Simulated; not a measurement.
The calculation used an electronic-structure code, DFT PBE, scalar-relativistic, plane waves, PAW. All cells share a 420 eV cutoff and Γ-centred k meshes spaced at most about 0.3 Å⁻¹ (about 0.25 or finer for metals, 2π included). Spin is collinear in cells that carry moments; the others ran without spin or lost their moments.

All energies are static (0 K, no zero-point motion).

Two forms of CsLiCr₂Te₂S₃ were relaxed alike.

A. (no moments) Space group P3m1 (No. 156), trigonal, a = 3.480 Å, c = 18.799 Å. Cs has 3 S at 3.31 Å, 6 Cs at 3.48 Å and 3 Te at 3.76 Å; Li has 6 S at 2.55–2.64 Å; Cr on its first site is surrounded by 3 S at 2.33 Å and 3 Te at 2.69 Å; Te on its first site is surrounded by 6 Te at 3.48 Å and 3 Cs at 3.76 Å; S on its first site has 3 Cr at 2.40 Å and 3 Li at 2.55 Å; 4 more sites not described.

B. (parallel moments up to 2.7 μB) Space group P3m1 (No. 156), trigonal, a = 3.604 Å, c = 19.067 Å. Cs is surrounded by 3 S at 3.38 Å, 6 Cs at 3.60 Å and 3 Te at 3.77 Å; around Li lie 6 S at 2.63–2.66 Å; Cr on its first site is surrounded by 3 S at 2.40 Å and 3 Te at 2.74 Å; Te on its first site has 6 Te at 3.60 Å and 3 Cs at 3.77 Å; S on its first site is surrounded by 3 Cr at 2.45 Å and 3 Li at 2.63 Å; 4 more sites not described.

Question: Which magnetic state is lower, and by how much?

Answer: B is lower, by 228 meV/atom. The two are one arrangement of atoms in two magnetic states, so this is the energy between those states, with the strain that each brings. A has space group P3m1 (No. 156), 21.9 Å³/atom and no gap on its mesh; B has space group P3m1 (No. 156), 23.8 Å³/atom and no gap. Both come from invented guesses. The lowest form computed isn't among them: it has space group P1 (No. 1), 24.1 Å³/atom and lies 17 meV/atom below the best shown.

No dispersion correction is applied, so the spacing and binding between layers, chains or molecules are poorly described (P3m1 at 21.9 Å³/atom, P3m1 at 23.8 Å³/atom), and this can change margins and order among such cells. Spin–orbit coupling, which can matter for Te, is left out. No Hubbard U is applied to the 3d shell of Cr. Another magnetic order may lie lower.
